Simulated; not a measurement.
System: HfBr$_{3}$, a cell derived from the structure in space group 194 by a strain and random displacements, 8 atoms in the cell.

```
Hf Br
1.0
     0.01354    0.03444    3.40202
    10.10648   -0.10335    0.03991
    -5.14274    8.81701    0.06797
Hf Br
2 6
Direct
  0.37403 0.95129 0.88346
  0.91178 0.61401 0.22198
  0.86720 0.71310 0.76459
  0.87730 0.07352 0.78507
  0.86777 0.06735 0.11662
  0.34399 0.85447 0.33971
  0.37917 0.50706 0.34218
  0.37920 0.50364 0.99139
```

The calculation used an electronic-structure code, PBE, plane waves, PAW datasets (generated soft set 1).

Cutoff 420 eV; k-mesh 4×1×1 Γ-centred; Fermi–Dirac smearing of 0.15 eV; no spin polarisation; no spin–orbit coupling.

As given, the pressure is 2.03 GPa.

| atom | Fx (eV/Å) | Fy (eV/Å) | Fz (eV/Å) |
| --- | --- | --- | --- |
| Hf1 | -0.805 | 0.426 | -0.100 |
| Hf2 | 0.465 | 0.215 | -1.800 |
| Br3 | -0.054 | -0.083 | 0.217 |
| Br4 | 0.880 | -0.577 | -0.036 |
| Br5 | -0.042 | 0.239 | -0.072 |
| Br6 | 0.111 | 0.105 | 0.643 |
| Br7 | -0.483 | 0.208 | 0.478 |
| Br8 | -0.072 | -0.534 | 0.669 |

**Question.** The cell is scaled to 98 % of its volume at fixed fractional coordinates. What happens?

**Answer.** The pressure increases by 0.95 GPa to 2.98 GPa, a clamped-ion bulk modulus of about 47 GPa at this volume, and the free energy changes by +11.7 meV/atom.

```csv
atom,Fx (eV/Å),Fy (eV/Å),Fz (eV/Å)
Hf1,-0.862,0.438,-0.110
Hf2,0.483,0.223,-1.949
Br3,-0.229,-0.183,0.238
Br4,1.113,-0.699,-0.038
Br5,-0.046,0.450,-0.079
Br6,0.288,0.205,0.699
Br7,-0.681,0.329,0.514
Br8,-0.066,-0.764,0.724
```

The stress includes the program's correction for the finite plane-wave basis.

The k-mesh is coarse, so these values belong to this mesh and can lie far from the converged ones.
